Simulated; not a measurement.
Method: DFT PBE, scalar-relativistic, plane waves, PAW. Cutoff 420 eV, Γ-centred meshes of about 0.25 Å⁻¹ or finer for metals and 0.3 Å⁻¹ for insulators (2π included), Gaussian smearing. Collinear spin where magnetic atoms keep a moment.

These are static total energies at zero pressure.

Two forms of HfTe₅Mo were relaxed alike.

A. (no moments)

Space group P3m1 (No. 156). a = 3.629 Å, b = 3.629 Å, c = 17.970 Å, α = 90.00°, β = 90.00°, γ = 120.00°
```json
{"atom": "Hf", "site": "1a", "symmetry": "3m.", "x": "0.0000", "y": "0.0000", "z": "0.9899"}
{"atom": "Te", "site": "1b", "symmetry": "3m.", "x": "0.3333", "y": "0.6667", "z": "0.0994"}
{"atom": "Te", "site": "1c", "symmetry": "3m.", "x": "0.6667", "y": "0.3333", "z": "0.8822"}
{"atom": "Te", "site": "1a", "symmetry": "3m.", "x": "0.0000", "y": "0.0000", "z": "0.3136"}
{"atom": "Te", "site": "1a", "symmetry": "3m.", "x": "0.0000", "y": "0.0000", "z": "0.5119"}
{"atom": "Te", "site": "1b", "symmetry": "3m.", "x": "0.3333", "y": "0.6667", "z": "0.7104"}
{"atom": "Mo", "site": "1b", "symmetry": "3m.", "x": "0.3333", "y": "0.6667", "z": "0.4126"}
```

B. (ferromagnetic moments up to 0.6 μB)

Space group P4/mmm (No. 123). a = 4.622 Å, b = 4.622 Å, c = 8.330 Å, α = 90.00°, β = 90.00°, γ = 90.00°
```
atom  site  symmetry       x       y       z
  Hf    1c     4/mmm  0.5000  0.5000  0.0000
  Te    1a     4/mmm  0.0000  0.0000  0.0000
  Te    4i      2mm. 0.0000  0.5000  0.2994
  Mo    1b     4/mmm  0.0000  0.0000  0.5000
```

Question: Which form is favoured at zero pressure, and by what margin per atom?

Answer: A is lower, by 0.43 eV/atom. A has space group P3m1 (No. 156), 29.3 Å³/atom and no gap on its mesh; B has space group P4/mmm (No. 123), 25.4 Å³/atom and no gap. Counting Te atoms around Hf and Mo (those within 1.25 times the shortest such distance or 1.15 times the sum of covalent radii), A has Hf 6, Mo 6 and B has Hf 12, Mo 8. Their magnetic states differ too. Both come from trial cells of a structure search, whose lowest cell (P2_1/m, 30.1 Å³/atom) lies 127 meV/atom below the lower of the two.

Weakly bound directions are ill-defined at this level, which has no dispersion term (P3m1), and this can change margins and order among such cells. These runs have no spin–orbit coupling, which can matter for Hf and Te. The magnetic state reached may not be the lowest. Trial moments fell under 0.15 μB along the way in P3m1; another start might hold them. Cells relaxed within their symmetry can be saddle points. Some types were kept out of the candidates beforehand, so the set may lack a known form.

Wall times, where recorded: PBE single point (7 atoms), 35 s on one thread; PBE cell relaxation (3 runs, 7 to 14 atoms), 83 s to 11 min each on 1 to 4 threads. They ran on Intel Xeon Platinum 8259CL (Skylake/Cascade Lake). Launch command of the longest: `dft run input.yaml --threads 1 --pin off --max-ram 2560MiB --backend cpu --events-out ev --progress --plain --runs-dir out`. Each time covers all that its run computed. The hosts were shared, so the times are rough. The program was a development build.
